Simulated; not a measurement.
Trial structure of Zr3TiGe8, not yet relaxed:

```
CELL_PARAMETERS angstrom
2.63078 -4.63603 0.00000
2.63078 4.63603 0.00000
0.00000 0.00000 8.98963
ATOMIC_POSITIONS crystal
Zr 0.00000 0.50000 0.75000
Zr 0.50000 0.00000 0.25000
Zr 0.50000 0.50000 0.00000
Ti 0.00000 0.00000 0.50000
Ge 0.83300 0.66700 0.25000
Ge 0.33300 0.16700 0.75000
Ge 0.16700 0.33300 0.25000
Ge 0.66700 0.83300 0.75000
Ge 0.66700 0.33300 0.50000
Ge 0.16700 0.83300 0.00000
Ge 0.33300 0.66700 0.50000
Ge 0.83300 0.16700 0.00000
```

All numbers below come from DFT PBE, scalar-relativistic, plane waves, PAW. Settings: cutoff 420 eV, Γ-centred mesh 4×4×2 on the computed 12-atom cell, Gaussian smearing of 0.10 eV; no spin polarisation.

Energies over the elements count from the elements' standard structures at the same level, with no fitted energy shifts.

Question: How far from equilibrium is it?

Answer: The pressure is -1.1 GPa (the mean over three directions, positive in compression), the largest force is 0.60 eV/Å, and the energy is −0.48 eV/atom against the elements. The shortest distance is 2.72 Å.

Question: Is it a good guess?

Answer: A good one: relaxing gains under 0.1 eV/atom (the start's value is from the coarse mesh, so the gain is rough) in 11 ionic steps and ends at −0.51 eV/atom on the finer mesh. The symmetry stays C222 (No. 21). The volume per atom shrinks by 2.4 %, from 18.3 to 17.8 Å³. The shortest distance goes from 2.72 Å (Ti–Ge and Zr–Ge) to 2.69 Å (Ti–Ge and Ge–Ge). Conventional cell: a = 5.236 Å, b = 8.949 Å, c = 9.134 Å. Zr on a site of symmetry 2 has 4 Ge at 2.74–2.75 Å, 6 Ge at 2.99–3.02 Å, 2 Ti at 3.45 Å and 2 Zr at 3.46 Å; around Ti lie 4 Ge at 2.69 Å, 6 Ge at 3.00–3.01 Å and 4 Zr at 3.45 Å; around Ge on a site of symmetry 1 lie 1 Ti at 2.69 Å, 2 Ge at 2.69–2.75 Å, 1 Zr at 2.79 Å, 3 Ge at 2.95–3.06 Å, 3 Zr at 2.99–3.02 Å and 4 Ge at 3.42–3.50 Å; 3 more sites not described.

The last run used an 8×8×4 mesh (in the run's order of axes) for its 12-atom cell and Gaussian smearing of 0.10 eV. The relaxation can't lower the symmetry of the start, and the grade says only how near the guess is to its own end. A later test with randomly moved atoms came back to the same energy, though modes that don't fit the test's cell weren't probed.

Wall times with 12 atoms in the input, where recorded: PBE single point (2 runs), 2.8 to 11 s each; PBE cell relaxation (2 runs), 16 to 95 s each. They ran on 4 threads of AMD EPYC 9R45 (Zen 5). Launch command: `dft run input.yaml --threads 4 --pin off --max-ram 8192MiB --backend cpu --events-out ev --progress --plain --runs-dir out`. The times give a sense of scale, and aren't a controlled comparison. The hosts were shared with other jobs. The program was a development build.
